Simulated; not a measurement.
# As started on a Si site next to H started in the widest void in 4H-SiC, 97 atoms, charge +1 (k site)

All numbers come from an electronic-structure code (PAW, plane waves, no spin–orbit coupling) at the single k point (¼, ¼, ¼) without its symmetry partners. The atoms were relaxed with PBEsol in a fixed cell; other functionals are single points on those atoms unless said otherwise. The valence top and gap of the host come from its small cell on a dense mesh, with the band extrema sought between the mesh points, lined up by the mean potential, PBEsol gap 2.12 eV, r²SCAN gap 2.60 eV. The charge correction uses an assumed dielectric constant of 9.7.

Cell: a = 9.234 Å, b = 10.663 Å, c = 10.076 Å, α = 90.00°, β = 90.00°, γ = 90.00°.

Nearest atoms after relaxation, from the placed atom (for vacancies from the middle of the vacant sites): C at 1.92 Å, C at 1.92 Å, C at 1.93 Å, C at 1.93 Å, H at 2.55 Å, Si at 3.10 Å, Si at 3.10 Å, Si at 3.10 Å.

Chemical potentials μ are those of reference phases of the elements at zero temperature by the same functional (the usual solids, diamond for C, grey Sn, and the molecules H2, N2, O2, F2, Cl2, Br2 and S8).

```csv
functional,E(defect) − E(host) − Σ nμ + q·E_VBM (eV),monopole (eV),alignment (eV),formation energy at E_F = VBM (eV),moment (μB),"wall time, shared host"
PBEsol,3.55,0.21,0.08,3.84,1.0,11 s on NVIDIA GB300 (relaxation)
```

(1) Estimate the formation energy and moment that r²SCAN gives on these atoms.

r²SCAN one-electron levels near the gap (the ten most localised at most), from the host's valence top, not corrected for the charge's images:

```tsv
level (eV)	spin	filling	atoms sharing it	element of the atom with most weight
-0.20	up	1.00	12.8	H
-0.12	up	1.00	69.3	spread
-0.11	down	1.00	69.4	spread
1.20	down	0.00	7.7	H
```

All elements are taken at their own reference at once; growth conditions shift these energies, within the limits that competing phases set.

One k point and a cell of this size can leave errors of several tenths of an eV in such numbers.

## Answers

(1) 4.13 eV at E_F = VBM (3.84 eV before the monopole term 0.21 eV and the alignment 0.08 eV), moment 1.0 μB.
